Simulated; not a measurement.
Input, command and steps of a relaxation.

```yaml
crystal:
  lattice:
    - [5.3100836096, 0.0, 0.0]
    - [-2.6550418048, 4.5986673021, 0.0]
    - [0.0, 0.0, 9.2768471831]
  atoms:
    - { symbol: "Y", position: [0.0, 0.0, 0.25] }
    - { symbol: "Y", position: [0.0, 0.0, 0.75] }
    - { symbol: "Y", position: [0.3333333333, 0.6666666667, 0.5833] }
    - { symbol: "Y", position: [0.6666666667, 0.3333333333, 0.0833] }
    - { symbol: "Y", position: [0.3333333333, 0.6666666667, 0.9167] }
    - { symbol: "Y", position: [0.6666666667, 0.3333333333, 0.4167] }
    - { symbol: Ge, position: [0.3333333333, 0.6666666667, 0.25] }
    - { symbol: Ge, position: [0.6666666667, 0.3333333333, 0.75] }
basis:
  ecutwfc: 420
kpoints:
  mp_grid: { grid: [6, 6, 2] }
hamiltonian:
  xc: pbe
scf:
  occupations: { method: gaussian, width: 0.1 }
  lower_state_search: "off"
output:
  forces: true
  stress: true
  eigenvalues: true
relax:
  adjacent_minimum: "off"
  f_tol: 0.04
  max_steps: 70
  cell: { stress_tol: 0.4 }
```

```bash
dft run input.yaml --threads 1 --pin off --max-ram 2560MiB --backend cpu --events-out ev --progress --plain --runs-dir out
```

All numbers below come from DFT PBE, scalar-relativistic, plane waves, PAW.

Of 5 frames 4 are shown, positions in Å and forces in eV/Å; the SCF threshold varies from step to step. Steps run on the plane waves of an earlier cell, with a Pulay correction in the pressure. The basis is chosen afresh for the last frame, the zero of the energies, and at times for earlier ones too; energy and pressure step there, also at an unchanged geometry.

```xyz
8
Lattice="5.3101 0.0000 0.0000 -2.6550 4.5987 0.0000 0.0000 0.0000 9.2768" Properties=species:S:1:pos:R:3:forces:R:3 pbc="T T T" step=1 free_energy_over_end_meV_per_atom=27.85 pressure_GPa=-2.02
Y     0.0000    0.0000    2.3192    0.0000    0.0000    0.0000
Y     0.0000    0.0000    6.9576    0.0000    0.0000    0.0000
Y     0.0000    3.0658    5.4112    0.0000    0.0000   -0.5129
Y     2.6550    1.5329    0.7728    0.0000    0.0000   -0.5129
Y     0.0000    3.0658    8.5041    0.0000    0.0000    0.5129
Y     2.6550    1.5329    3.8657    0.0000    0.0000    0.5129
Ge    0.0000    3.0658    2.3192    0.0000    0.0000    0.0000
Ge    2.6550    1.5329    6.9576    0.0000    0.0000    0.0000
8
Lattice="5.1139 0.0000 0.0000 -2.5570 4.4288 0.0000 0.0000 0.0000 9.3899" Properties=species:S:1:pos:R:3:forces:R:3 pbc="T T T" step=2 free_energy_over_end_meV_per_atom=3.14 pressure_GPa=1.08
Y     0.0000    0.0000    2.3475    0.0000    0.0000    0.0000
Y     0.0000    0.0000    7.0424    0.0000    0.0000    0.0000
Y     0.0000    2.9525    5.3692    0.0000    0.0000    0.1473
Y     2.5570    1.4763    0.6743    0.0000    0.0000    0.1473
Y     0.0000    2.9525    8.7156    0.0000    0.0000   -0.1473
Y     2.5570    1.4763    4.0207    0.0000    0.0000   -0.1473
Ge    0.0000    2.9525    2.3475    0.0000    0.0000    0.0000
Ge    2.5570    1.4763    7.0424    0.0000    0.0000    0.0000
8
Lattice="5.1494 0.0000 0.0000 -2.5747 4.4595 0.0000 0.0000 0.0000 9.4676" Properties=species:S:1:pos:R:3:forces:R:3 pbc="T T T" step=3 free_energy_over_end_meV_per_atom=0.25 pressure_GPa=-0.14
Y     0.0000    0.0000    2.3669    0.0000    0.0000    0.0000
Y     0.0000    0.0000    7.1007    0.0000    0.0000    0.0000
Y     0.0000    2.9730    5.4354    0.0000    0.0000    0.0722
Y     2.5747    1.4865    0.7016    0.0000    0.0000    0.0722
Y     0.0000    2.9730    8.7660    0.0000    0.0000   -0.0722
Y     2.5747    1.4865    4.0322    0.0000    0.0000   -0.0722
Ge    0.0000    2.9730    2.3669    0.0000    0.0000    0.0000
Ge    2.5747    1.4865    7.1007    0.0000    0.0000    0.0000
8
Lattice="5.1471 0.0000 0.0000 -2.5735 4.4575 0.0000 0.0000 0.0000 9.4675" Properties=species:S:1:pos:R:3:forces:R:3 pbc="T T T" step=5 free_energy_over_end_meV_per_atom=0.00 pressure_GPa=-0.08
Y     0.0000    0.0000    2.3669    0.0000    0.0000    0.0000
Y     0.0000    0.0000    7.1006    0.0000    0.0000    0.0000
Y     0.0000    2.9717    5.4478    0.0000    0.0000    0.0166
Y     2.5735    1.4858    0.7140    0.0000    0.0000    0.0166
Y     0.0000    2.9717    8.7534    0.0000    0.0000   -0.0166
Y     2.5735    1.4858    4.0197    0.0000    0.0000   -0.0166
Ge    0.0000    2.9717    2.3669    0.0000    0.0000    0.0000
Ge    2.5735    1.4858    7.1006    0.0000    0.0000    0.0000
```

The start puts this composition into another compound's structure type, which needn't suit it. At the end the space group is P6_3/mmc (tolerance 0.05 Å).

The run took 52 s on 1 thread of Intel(R) Xeon(R) Platinum 8488C (Sapphire Rapids) (shared host), peak memory 0.57 GiB.

The k mesh is coarse.